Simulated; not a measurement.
A relaxed cell of NaH is given with its symmetry left out. The cell was found from a structure generator's guess, not taken from experiment.

Level of theory: DFT PBE, scalar-relativistic, plane waves, PAW. Cutoff 420 eV, Γ-centred mesh, Gaussian smearing, no spin polarisation.

```
CELL_PARAMETERS angstrom
3.32744 0.00000 0.00000
-1.66372 2.88165 0.00000
0.00000 0.00000 11.93037
ATOMIC_POSITIONS crystal
Na 0.00000 0.00000 0.25000
Na 0.00000 0.00000 0.75000
Na 0.00000 0.00000 0.50000
Na 0.00000 0.00000 0.00000
H 0.33333 0.66667 0.37746
H 0.66667 0.33333 0.62254
H 0.66667 0.33333 0.87746
H 0.33333 0.66667 0.12254
```

The zero of energy is the elements' standard structures at the same level (H₂ as a molecule); no fitted shifts are applied.

**Question.** Find its symmetry and describe it.

**Answer.** P6_3/mmc (No. 194). Conventional cell: a = 3.327 Å, c = 11.930 Å. Around Na on a site of symmetry -6m2 lie 6 H at 2.45 Å; Na on a site of symmetry -3m has 6 H at 2.41 Å; around H lie 6 Na at 2.41–2.45 Å.

**Question.** How far does it lie from the elements in energy?

**Answer.** −0.133 eV/atom. It lies below the elements, which doesn't yet make it stable against other compounds or structures.

**Question.** Is it a metal?

**Answer.** No, the gap on the 12×12×2 mesh is 2.90 eV.

**Question.** From what recipe could a structure generator have reached it?

**Answer.** One such recipe: 6-connected net, two elements alternating (P6_3/mmc, No. 194). Other recipes can lead to the same cell.

The last run used a 12×12×2 mesh (in the run's order of axes) for its 8-atom cell and Gaussian smearing of 0.02 eV. Kohn–Sham gaps at this level usually fall short of measured ones. With hydrogen, zero-point motion can shift formation energies by some tens of meV/atom. Symmetry constrained the relaxation, so the result can be a saddle point.

Wall time of the runs with 8 atoms in the input, where recorded: PBE single point, 1.8 s; PBE cell relaxation (2 runs), 11 to 15 s each. They ran on one thread of Arm Neoverse V1. Launch command: `dft run input.yaml --threads 1 --pin off --max-ram 2560MiB --backend cpu --events-out ev --progress --plain --runs-dir out`. The times give a sense of scale, and aren't a controlled comparison. The hosts were shared, and the program was a development build.
